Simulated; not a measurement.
# AlCrO3: further runs on a relaxed guess, part 3 of 3

The task, for AlCrO3: get the carriers' masses and repeat the electronic structure at other levels of theory.

DFT PBE, scalar-relativistic, plane waves, PAW. Earlier steps stand in the parts before.

### 5 Level of theory: LDA

Input file input.yaml:

```yaml
crystal:
  lattice:
    - [2.4354627988, 1.4061151025, 4.5211943934]
    - [-2.4354627988, 1.4061151025, 4.5211943934]
    - [0.0, -2.812230205, 4.5211943934]
  atoms:
    - { symbol: Al, position: [0.3508019288, 0.3508019288, 0.3508019288] }
    - { symbol: Al, position: [0.6491980673, 0.6491980673, 0.6491980673] }
    - { symbol: Cr, position: [0.1533944118, 0.1533944118, 0.1533944118], spin: -2.52 }
    - { symbol: Cr, position: [0.84660559, 0.84660559, 0.84660559], spin: 2.52 }
    - { symbol: O, position: [0.2619697493, 0.5555939968, 0.9424137365] }
    - { symbol: O, position: [0.5555939968, 0.9424137365, 0.2619697493] }
    - { symbol: O, position: [0.9424137365, 0.2619697493, 0.5555939968] }
    - { symbol: O, position: [0.7380302667, 0.4444060069, 0.0575862459] }
    - { symbol: O, position: [0.4444060069, 0.0575862459, 0.7380302667] }
    - { symbol: O, position: [0.0575862459, 0.7380302667, 0.4444060069] }
basis:
  ecutwfc: 420
kpoints:
  mp_grid: { grid: [6, 6, 6] }
  band_path:
    path:
      - [[0.0, 0.0, 0.0], [-0.5, -0.5, -0.5], [-0.5, -0.2311495, -0.7688505]]
      - [[-0.2311495, 0.2311495, -0.5], [0.0, 0.0, -0.5], [0.0, 0.0, 0.0], [0.0, 0.36557475, -0.36557475]]
      - [[-0.36557475, 0.0, -0.63442525], [-0.5, 0.0, -0.5], [0.0, 0.0, 0.0]]
    npoints: 14
hamiltonian:
  xc: lda
scf:
  occupations: { method: gaussian, width: 0.02 }
  n_extra_bands: 25
output:
  forces: true
  stress: true
  eigenvalues: true
  populations: true
  dos: { projected: true, de: 0.02, nscf_kmesh: { grid: [9, 9, 9] } }
  bader: true
  write_density: true
  write_potential: true
  elf: true
  volumetric_format: npy
magnetization:
  spin_polarized: true
```

Run with:

```sh
$ dft run input.yaml --threads 4 --pin off --max-ram 8192MiB --backend cpu --events-out ev --progress --plain --runs-dir out
```

Standard output:

```text
Warning: RAYON_NUM_THREADS=4 ignored (pool sized by the plan → 4); use --threads N
scf.n_extra_bands = 25 over 35 filled bands (N_el = 70.0): the run solves 60 bands
Engine: dft, x86_64-unknown-linux-gnu
Pseudopotentials: kind: paw
Pseudopotential: Al, paw, valence charge 3, recommended cutoff 420 eV (normal), Al.paw
Pseudopotential: Cr, paw, valence charge 14, recommended cutoff 420 eV (normal), Cr.paw
Pseudopotential: O, paw, valence charge 6, recommended cutoff 420 eV (normal), O.paw
Functional definition: SPW92
  exchange = slater_x
  correlation = pw_c
Crystal: 10 atoms, lattice volume = 92.898 Å³
Basis set: ecut = 420 eV, 1809 PW (Γ)
Bands: 60, of which v1, the nominal top of the filled ones, is band 35 counted from 1 (34 counted from 0)
Symmetry: 3 space group operations
Space group: R3 (ITA 146), of the structure as read, at distance tolerance 4.5e-5 Å
Magnetic group: BNS 148.19 (UNI 1249), of the structure as read, at distance tolerance 4.5e-5 Å
k-points: 40 of 216 (time reversal used)
Non-local potential: Al, projectors of the file, l = 0: 2, l = 1: 2, l = 2: 1
Non-local potential: Cr, projectors of the file, l = 0: 3, l = 1: 2, l = 2: 3, l = 3: 1
Non-local potential: O, projectors of the file, l = 0: 2, l = 1: 2, l = 2: 1
PAW form: soft (Blöchl's): semilocal exchange-correlation on the pseudo side does not see the compensation charge
PAW frozen core: Al, regenerated for the run's functional, and the local potential with it (the file was generated under x = pbe(κ = 0.804, μ = 0.2195149727645171), c = pbe(β = 0.06672455060314922))
PAW frozen core: Cr, regenerated for the run's functional, and the local potential with it (the file was generated under x = pbe(κ = 0.804, μ = 0.2195149727645171), c = pbe(β = 0.06672455060314922))
PAW frozen core: O, regenerated for the run's functional, and the local potential with it (the file was generated under x = pbe(κ = 0.804, μ = 0.2195149727645171), c = pbe(β = 0.06672455060314922))
PAW one-centre angular grid: Al, 110 points (default); XC on 64 Gauss nodes
PAW one-centre angular grid: Cr, 590 points (default); XC on 64 Gauss nodes
PAW one-centre angular grid: O, 110 points (default); XC on 64 Gauss nodes
Initial density: superposition of atomic densities (chi_scale 0.1, normalization cell, long waves kept (reshape's long-wave potential 0.10 eV rms))
Starting moments: Σ|m| = 5.04 μB on 2 of 10 sites
Starting magnetic order: antiferromagnet; an inversion exchanges its spin sublattices: spin-degenerate at every k-point
Initial wavefunctions: pseudopotential atomic-orbital guess
Functional: x = slater, c = lda
SCF iter   1: F=—  HF=-11015.547683 eV  |F-HF|=—  |Δ(HF+E_count)|=         —  Δρ=5.27e-2 (↑5.27e-2 ↓5.27e-2)  dr2=4.78e0  dr2_m=1.39e0  M=0.000 μB ∫|m|=5.754 μB  β_m=0.30  ethr=3.10e-3  ⟨swp⟩=5.8  Hψ=19775  notcnv=0  defer=176
Mixer restart at iter 1: flushing history
preconditioner: auto → Resta (q_TF=auto, 2.603 Å⁻¹)  ε∞=3.8  [insulator: Δε(μ)=1.818 eV  Ē_g=16.791 eV  σ=0.020 eV  W_gap=1.00  n_scr=26 (ndim 8)  ℏωp=28.3 eV  f_vac=0.000  D(μ)=0.00/eV (n_scr^D=0)  ε∞_Penn≈3.8]
spin=Collinear: Resta preconditioning applied to the charge; magnetization (m = ρ↑ − ρ↓) channel mixes plain (no charge-response kernel on spin).
SCF iter   2: F=—  HF=-11014.239985 eV  |F-HF|=—  |Δ(HF+E_count)|=    1.31e0  Δρ=3.45e-2 (↑3.45e-2 ↓3.45e-2)  dr2=1.89e0  dr2_m=5.92e-1  M=0.000 μB ∫|m|=5.708 μB  β_m=0.56  ethr=3.10e-3  ⟨swp⟩=2.0  Hψ=6094  notcnv=0  defer=1426
SCF iter   3: F=—  HF=-11013.443684 eV  |F-HF|=—  |Δ(HF+E_count)|=   7.96e-1  Δρ=9.19e-3 (↑9.19e-3 ↓9.18e-3)  dr2=9.42e-2  dr2_m=3.14e-2  M=0.000 μB ∫|m|=5.758 μB  β_m=0.61  ethr=2.70e-3  ⟨swp⟩=3.0  Hψ=8002  notcnv=0  defer=1426
SCF iter   4: F=—  HF=-11013.423920 eV  |F-HF|=—  |Δ(HF+E_count)|=   1.98e-2  Δρ=3.26e-3 (↑3.26e-3 ↓3.26e-3)  dr2=4.06e-2  dr2_m=3.49e-5  M=0.000 μB ∫|m|=5.746 μB  β_m=0.59  ethr=1.35e-4  ⟨swp⟩=3.0  Hψ=8635  notcnv=0  defer=1424
SCF iter   5: F=—  HF=-11013.423234 eV  |F-HF|=—  |Δ(HF+E_count)|=   6.86e-4  Δρ=7.94e-4 (↑7.93e-4 ↓7.94e-4)  dr2=1.90e-3  dr2_m=7.77e-5  M=0.000 μB ∫|m|=5.763 μB  β_m=0.72  ethr=5.80e-5  ⟨swp⟩=2.0  Hψ=5877  notcnv=0  defer=1424
SCF iter   6: F=—  HF=-11013.422533 eV  |F-HF|=—  |Δ(HF+E_count)|=   7.01e-4  Δρ=2.83e-4 (↑2.82e-4 ↓2.83e-4)  dr2=2.20e-4  dr2_m=6.26e-6  M=0.000 μB ∫|m|=5.765 μB  β_m=0.86  ethr=2.71e-6  ⟨swp⟩=2.8  Hψ=7866  notcnv=0  defer=1424
SCF iter   7: F=—  HF=-11013.422597 eV  |F-HF|=—  |Δ(HF+E_count)|=   6.40e-5  Δρ=4.07e-5 (↑4.07e-5 ↓3.95e-5)  dr2=7.88e-6  dr2_m=1.51e-8  M=0.000 μB ∫|m|=5.764 μB  β_m=0.93  ethr=3.14e-7  ⟨swp⟩=3.0  Hψ=7428  notcnv=0  defer=1424
SCF iter   8: F=—  HF=-11013.422598 eV  |F-HF|=—  |Δ(HF+E_count)|=   4.28e-7  Δρ=3.85e-5 (↑3.85e-5 ↓2.09e-5)  dr2=2.97e-6  dr2_m=1.37e-7  M=0.000 μB ∫|m|=5.764 μB  β_m=0.95  ethr=1.13e-8  ⟨swp⟩=2.0  Hψ=7330  notcnv=0  defer=1424
SCF iter   9: F=—  HF=-11013.422598 eV  |F-HF|=—  |Δ(HF+E_count)|=   2.54e-8  Δρ=2.34e-5 (↑1.23e-5 ↓2.34e-5)  dr2=1.04e-6  dr2_m=3.96e-8  M=0.000 μB ∫|m|=5.764 μB  β_m=0.74  ethr=4.25e-9  ⟨swp⟩=2.0  Hψ=7319  notcnv=0  defer=1424
SCF iter  10: F=—  HF=-11013.422598 eV  |F-HF|=—  |Δ(HF+E_count)|=   1.66e-7  Δρ=2.12e-6 (↑1.91e-6 ↓2.12e-6)  dr2=1.17e-8  dr2_m=5.51e-10  M=0.000 μB ∫|m|=5.764 μB  β_m=0.86  ethr=1.48e-9  ⟨swp⟩=2.0  Hψ=6249  notcnv=0  defer=1424
SCF iter  11: F=-11013.422598 eV  HF=-11013.422598 eV  |F-HF|=3.82e-9  |Δ(HF+E_count)|=   1.08e-9  Δρ=1.25e-6 (↑1.25e-6 ↓1.11e-6)  dr2=5.11e-9  dr2_m=6.07e-11  M=0.000 μB ∫|m|=5.764 μB  ethr=1.68e-11  ⟨swp⟩=11.3  Hψ=32456  notcnv=0
SCF 1 converged in 11 iterations: F = -11013.422598 eV  dr2 = 5.11e-9
NSCF: frozen V_eff on 101 k-points
NSCF: frozen V_eff on 125 k-points
SCF converged after 11 iterations
Magnetization: 0.0000 μB (35.0000 up, 35.0000 down)
Absolute magnetization: 5.7826 μB (∫|ρ↑−ρ↓|, with the PAW one-centre terms)
Spin contamination: 2.6867 ħ² per cell (⟨S²⟩ above its minimum at these occupations)
Per-site moments (μB) at R_I (Å): [(-8.782578861745555e-5, 0.7698406417149799), (8.781703372909176e-5, 0.7698405996768423), (-2.232375966165641, 0.8207978841560369), (2.232376639051103, 0.82079789024727), (0.011348248578946205, 0.7698405996768423), (0.011348248578945938, 0.7698405996768423), (0.011348248578946134, 0.7698405996768424), (-0.011348194958795585, 0.7698406417149799), (-0.011348194958795469, 0.7698406417149799), (-0.011348194958795285, 0.7698406417149799)]
Free energy (F): -11013.422598 eV
Harris-Foulkes:  -11013.422598 eV  (|F-HF|=3.82e-9)
Internal energy: -11013.422598 eV  (E = F + TS)
E sigma→0 (E₀):  -11013.422598 eV
Fermi energy:    11.310754 eV
--- Per-component energies (eV) ---
  E_band       = -460.032906
  E_kinetic    = 1785.003949
  E_local      = -5624.883339  (includes V_loc(G=0)·N_el)
  E_nonlocal   = 487.300668
  E_hartree    = 2287.683376
  E_xc         = -791.989140
  E_vxc        = -975.187657  (∫ρ·V_xc dr)
  E_paw        = -4052.436044  (= ΣΔE_a)
  E_vpaw       = -707.646459  (= ΣTr[D̂ρ^β])
  E_aug_tail   = 0.015646  (compensation charges beyond the density's cutoff)
  E_ewald      = -5105.540925
  E_core_change = 1.423211  (= ΣΔE_core)
  E_smearing   = -0.000000  (= −TS)
  E_closure    = 0.000000  (closes the sum)
  Σ components = -11013.422598   (vs F -11013.422598, Δ=0.00e0)
--- Forces (eV/Å), atoms counted from 1 ---
  atom   1  Al    -0.00000000    -0.00000000    -0.01975605
  atom   2  Al     0.00000000     0.00000000     0.01976079
  atom   3  Cr     0.00000000     0.00000000     0.20936340
  atom   4  Cr     0.00000000    -0.00000000    -0.20936486
  atom   5  O     -0.02922952    -0.12581422    -0.14563254
  atom   6  O     -0.09434355     0.08822062    -0.14563254
  atom   7  O      0.12357307     0.03759360    -0.14563254
  atom   8  O      0.02922867     0.12581306     0.14563194
  atom   9  O      0.09434297    -0.08821930     0.14563194
  atom  10  O     -0.12357164    -0.03759376     0.14563194
  max |Σ_I F_I| component: 1.49e-6 eV/Å
--- Stress (GPa, compression-positive) ---
      -14.897687       0.000000       0.000000
       -0.000000     -14.897687       0.000000
        0.000000       0.000000     -13.746611
  P = ⅓ Tr σ = -14.5140 GPa (-145.140 kbar)
--- Band table (eV; the first three rows and the last of 80) ---
  k-point 0 ↑: bands = ["-61.7453", "-59.0727", "-33.4452", "-33.4452", "-33.4085", "-30.8495", "-30.8394", "-30.8394", "-9.8398", "-7.8544", "-7.6636", "-7.6636", "-7.5660", "-7.5660", "2.4403", "3.0970", "3.7236", "3.7236", "4.0947", "4.0947", "4.4241", "5.8694", "5.8694", "5.9263", "6.2262", "6.2262", "6.3955", "7.5912", "7.5912", "8.1444", "8.2345", "8.2345", "10.1253", "10.1737", "10.1737", "12.5306", "12.5306", "12.5979", "12.7559", "12.7559", "14.1598", "14.1598", "14.8611", "18.1106", "19.7780", "20.4350", "21.1108", "21.1108", "21.3461", "21.5046", "21.5046", "22.9525", "22.9525", "23.8852", "23.8852", "23.9156", "24.5780", "25.3597", "26.0526", "26.7128"]
  k-point 1 ↑: bands = ["-61.7453", "-59.0728", "-33.4453", "-33.4450", "-33.4085", "-30.8496", "-30.8399", "-30.8392", "-9.7102", "-7.9112", "-7.8081", "-7.7449", "-7.5414", "-7.5016", "2.5702", "2.9719", "3.5324", "3.8126", "4.0796", "4.1384", "4.9451", "5.6473", "5.9022", "5.9478", "6.1490", "6.5475", "6.7569", "7.3858", "7.4723", "7.8007", "8.0344", "8.1286", "10.0844", "10.1215", "10.2184", "12.4404", "12.5389", "12.6335", "12.6888", "12.7928", "14.0873", "14.1802", "15.4221", "18.5666", "19.4786", "20.0241", "20.4737", "20.8558", "21.4169", "21.8008", "22.1168", "22.5590", "22.9536", "23.6949", "24.0465", "24.2421", "24.6504", "24.9912", "25.6849", "26.5709"]
  k-point 2 ↑: bands = ["-61.7453", "-59.0728", "-33.4457", "-33.4446", "-33.4085", "-30.8496", "-30.8408", "-30.8389", "-9.3493", "-8.2850", "-7.9315", "-7.7816", "-7.5327", "-7.4675", "2.6944", "3.0880", "3.2548", "3.8768", "4.2189", "4.5935", "5.2485", "5.5455", "5.8278", "5.9881", "6.2912", "6.4996", "7.0174", "7.1519", "7.2340", "7.5565", "7.8652", "7.9253", "9.9183", "10.0497", "10.2727", "12.3587", "12.5264", "12.6215", "12.6580", "12.8309", "14.0007", "14.1836", "16.6521", "18.6749", "19.1941", "19.7243", "19.8258", "20.6922", "21.4688", "21.8538", "21.9684", "22.6563", "23.0858", "23.2827", "23.8370", "24.3646", "24.5610", "25.1513", "25.9851", "26.3054"]
  k-point 39 ↓: bands = ["-61.7453", "-59.0728", "-33.4452", "-33.4452", "-33.4087", "-30.8499", "-30.8394", "-30.8394", "-9.2018", "-8.7051", "-7.8057", "-7.8057", "-7.4189", "-7.4189", "2.9730", "3.7159", "3.7159", "4.1188", "4.4467", "4.5170", "4.5170", "5.1297", "5.7437", "5.7437", "5.9522", "5.9522", "6.2696", "6.9858", "7.6713", "7.6713", "7.9348", "7.9348", "10.2403", "10.2403", "10.2958", "12.3562", "12.3562", "12.6599", "12.8523", "12.8523", "13.9987", "13.9987", "17.1343", "17.2084", "19.3755", "21.1315", "21.3986", "21.3986", "21.5294", "21.6694", "21.6694", "23.0714", "23.5644", "23.5644", "24.1423", "24.1423", "24.1560", "24.8313", "25.5471", "26.5583"]
--- Löwdin populations: 10 sites ---
  site symbol       q [e]    m [muB]
     0     Al      1.8407    -0.0061
     1     Al      1.8407     0.0061
     2     Cr     12.8138    -2.6554
     3     Cr     12.8138     2.6554
     4      O      6.7144     0.0128
     5      O      6.7144     0.0128
     6      O      6.7144     0.0128
     7      O      6.7144    -0.0128
     8      O      6.7144    -0.0128
     9      O      6.7144    -0.0128
  spilling = 0.005782 (of n_electrons = 70.000000)
--- Bader charges: 10 sites ---
  site symbol  charge [e]  shift [e]    m [muB]
     0     Al      2.5193     0.0016     0.0002
     1     Al      2.5193     0.0016    -0.0002
     2     Cr      1.6972     0.0010    -2.5829
     3     Cr      1.6972     0.0010     2.5829
     4      O     -1.4055     0.0002     0.0192
     5      O     -1.4055     0.0002     0.0192
     6      O     -1.4055     0.0002     0.0192
     7      O     -1.4055     0.0002    -0.0192
     8      O     -1.4055     0.0002    -0.0192
     9      O     -1.4055     0.0002    -0.0192
  estimated error of the sums over rays = 4.3e-4 e
```

It took 84 s on 4 threads of Intel Xeon at 2.70GHz, shared host; peak memory 0.94 GiB.

Site by site:

| atom | moment in the atom's sphere (μB) | Löwdin electrons | Bader charge (e) | Bader volume (Å³) |
| --- | --- | --- | --- | --- |
| Al1 | 0.00 | 1.84 | +2.52 | 3.4 |
| Al2 | 0.00 | 1.84 | +2.52 | 3.4 |
| Cr3 | -2.23 | 12.81 | +1.70 | 8.0 |
| Cr4 | 2.23 | 12.81 | +1.70 | 8.0 |
| O5 | 0.01 | 6.71 | -1.41 | 11.7 |
| O6 | 0.01 | 6.71 | -1.41 | 11.7 |
| O7 | 0.01 | 6.71 | -1.41 | 11.7 |
| O8 | -0.01 | 6.71 | -1.41 | 11.7 |
| O9 | -0.01 | 6.71 | -1.41 | 11.7 |
| O10 | -0.01 | 6.71 | -1.41 | 11.7 |

The Löwdin counts miss 0.41 of the 70 electrons, which the atomic orbitals do not span, so they are no charges.

bands.tsv at the labelled points (eV, zero at the valence-band top; the bands nearest the gap):

```tsv
point	band 34 up	band 34 dn	band 35 up	band 35 dn	band 36 up	band 36 dn	band 37 up	band 37 dn
Γ	-0.19	-0.19	-0.19	-0.19	2.17	2.17	2.17	2.17
T	-0.12	-0.12	-0.07	-0.07	1.99	1.99	1.99	1.99
H2	-0.30	-0.30	-0.15	-0.15	1.91	1.91	2.00	2.00
H0	-0.30	-0.30	-0.15	-0.15	1.91	1.91	2.00	2.00
L	-0.35	-0.35	-0.07	-0.07	1.99	1.99	2.12	2.12
Γ	-0.19	-0.19	-0.19	-0.19	2.17	2.17	2.17	2.17
S0	-0.37	-0.37	-0.18	-0.18	1.94	1.94	2.03	2.03
S2	-0.37	-0.37	-0.18	-0.18	1.94	1.94	2.03	2.03
F	-0.31	-0.31	-0.05	-0.05	2.01	2.01	2.05	2.05
Γ	-0.19	-0.19	-0.19	-0.19	2.17	2.17	2.17	2.17
```

Highest filled and lowest empty level along the path:

```
distance (1/Å)  highest filled (eV)  lowest empty (eV)
          0.00                -0.19               2.17
          0.20                -0.09               2.08
          0.40                -0.05               2.01
          0.60                -0.07               1.98
          0.79                -0.05               1.98
          0.99                 0.00               1.93
          1.19                -0.03               1.90
          1.39                -0.15               1.91
          1.52                -0.21               1.93
          1.69                -0.20               1.95
          1.86                -0.10               1.98
          2.04                -0.07               1.99
          2.26                -0.09               2.00
          2.49                -0.14               2.07
          2.71                -0.18               2.16
          2.97                -0.18               2.11
          3.24                -0.20               1.97
          3.51                -0.24               1.92
          3.71                -0.18               1.94
          3.81                -0.13               1.96
          3.91                -0.08               1.98
          4.01                -0.05               2.01
          4.18                -0.06               1.99
          4.43                -0.09               1.96
          4.68                -0.12               2.07
          4.93                -0.19               2.17
```

States per cell in windows of 1 eV, from dos.tsv and pdos.tsv (zero at the valence-band top):

```csv
from,to,total,Cr 3d,O 2p
-7,-6,5.36,0.53,4.02
-6,-5,4.90,0.61,3.77
-5,-4,8.02,1.35,6.24
-4,-3,7.40,0.56,6.46
-3,-2,6.37,0.36,5.82
-2,-1,0.00,0.00,0.00
-1,0,6.00,4.76,1.03
0,1,0.00,0.00,0.00
1,2,1.88,1.49,0.25
2,3,8.12,6.39,1.32
3,4,4.00,2.85,0.76
4,5,0.04,0.00,0.00
5,6,0.26,0.00,0.03
6,7,0.64,0.01,0.10
```

A further 32 or so states lie below the table's range.

The maps below are laid out on this run's own conventional cell (a, b, c = 4.871, 4.871, 13.564 Å).

Density in a lattice plane of the grid's cell (edges 4.87 and 13.56 Å, at 0.325 of the third edge), which holds Al and Cr and O.

Ten even steps from '0' (0.03 e/Å³) to '9' (15.48 e/Å³):
```
00110000
00220000
00000000
00000000
41000001
10000000
00000000
00140000
00010000
00000940
10000310
41000000
00000000
00000000
00330000
00000740
00000520
30000001
20000001
00000000
```
Columns run along the first of these edges and rows up along the second, over one cell in 8 and 20 even steps from the bottom left corner. Atoms in the plane (fractional): Al at (0.67, 0.98), Al at (0.67, 0.68), Cr at (0.67, 0.18), Cr at (0.67, 0.49), O at (0.98, 0.08), O at (0.99, 0.75), O at (0.03, 0.41), O at (0.36, 0.59), O at (0.30, 0.25).

ELF in the same plane.

Ten even steps from '0' (0.01) to '9' (0.90):
```
04988000
04887010
01451000
85000006
38101049
87000008
10476000
03858110
01885210
21022981
88102845
58200118
74100003
03883000
06675210
02871981
51002852
67000118
87001149
30320004
```
Columns run along the first of these edges and rows up along the second, over one cell in 8 and 20 even steps from the bottom left corner. Atoms in the plane (fractional): Al at (0.67, 0.98), Al at (0.67, 0.68), Cr at (0.67, 0.18), Cr at (0.67, 0.49), O at (0.98, 0.08), O at (0.99, 0.75), O at (0.03, 0.41), O at (0.36, 0.59), O at (0.30, 0.25).

Both are smooth fields of the valence electrons: close to the nuclei they are not physical.

Spin density (up less down) in a lattice plane of the grid's cell (edges 4.87 and 13.56 Å, at 0.325 of the third edge), which holds Al and Cr and O.

Values in e/Å³, 12 rows by 6 columns:
```
 0.00  0.01  0.03  0.00  0.00  0.00
-0.01 -0.01  0.00  0.00  0.00  0.00
-0.03 -0.01  0.00  0.00  0.00  0.00
 0.00  0.00  0.00  0.00  0.00  0.00
 0.00  0.00  0.01 -0.02  0.03  0.00
 0.00 -0.01  0.00  0.18  3.48  0.33
-0.02  0.00  0.00  0.04  0.23  0.01
 0.01  0.00  0.00  0.00  0.00  0.00
 0.00  0.00  0.06 -0.01 -0.20 -0.04
 0.00  0.02  0.00 -0.38 -3.38 -0.16
-0.05  0.00  0.00  0.00 -0.03  0.02
 0.00  0.00  0.00  0.00  0.00  0.00
```
Columns run along the first of these edges and rows up along the second, over one cell in 6 and 12 even steps from the bottom left corner. Atoms in the plane (fractional): Al at (0.67, 0.98), Al at (0.67, 0.68), Cr at (0.67, 0.18), Cr at (0.67, 0.49), O at (0.98, 0.08), O at (0.99, 0.75), O at (0.03, 0.41), O at (0.36, 0.59), O at (0.30, 0.25).

The highest ELF values outside the cores: 0.87 on the O–Al line, 0.7 Å from O; 0.85 in the shell around O, 0.6 Å from O; 0.85 on the O–Cr line, 0.6 Å from O.

### 6 Comparison of the levels of theory

| level | gap (eV) | pressure (GPa) | largest moment (μB) | CPU time | against the first |
| --- | --- | --- | --- | --- | --- |
| PBE | 2.31 | 0.0 | 2.29 | 5.8 min | × 1 |
| r2SCAN | 3.31 | -5.3 | 2.39 | 8.1 min | × 1.4 |
| LDA | 1.90 | -14.5 | 2.23 | 5.4 min | × 0.94 |

All at the geometry relaxed with the first.

### 7 Outcome

What follows sums up all 3 parts.

| quantity | value |
| --- | --- |
| gap over the zone | 2.29 eV, indirect |
| valence top, conduction bottom (fractional k) | (0.250, 0.479, -0.448), (0.188, 0.385, -0.448) |
| hole masses | 3.31 to 4.37 m0 along the directions sampled |
| electron masses | 2.37 to 16.30 m0 along the directions sampled |
| gap (r2SCAN) | 3.31 eV |
| Bader charges (r2SCAN) | Al +2.59, Cr +1.85, O -1.48 e |
| gap (LDA) | 1.90 eV, indirect on the path |
| Bader charges (LDA) | Al +2.52, Cr +1.70, O -1.41 e |

What this shows: Electron masses come out at 2.37 to 16.30 and hole masses at 3.31 to 4.37 m0. These cover the sampled directions only. The gap runs from 1.90 eV with LDA to 3.31 eV with r2SCAN. At this fixed cell LDA gives -14.5 GPa, so it would relax to a smaller volume. The magnetic state reached may not be the lowest one. Other magnetic orders were not searched.
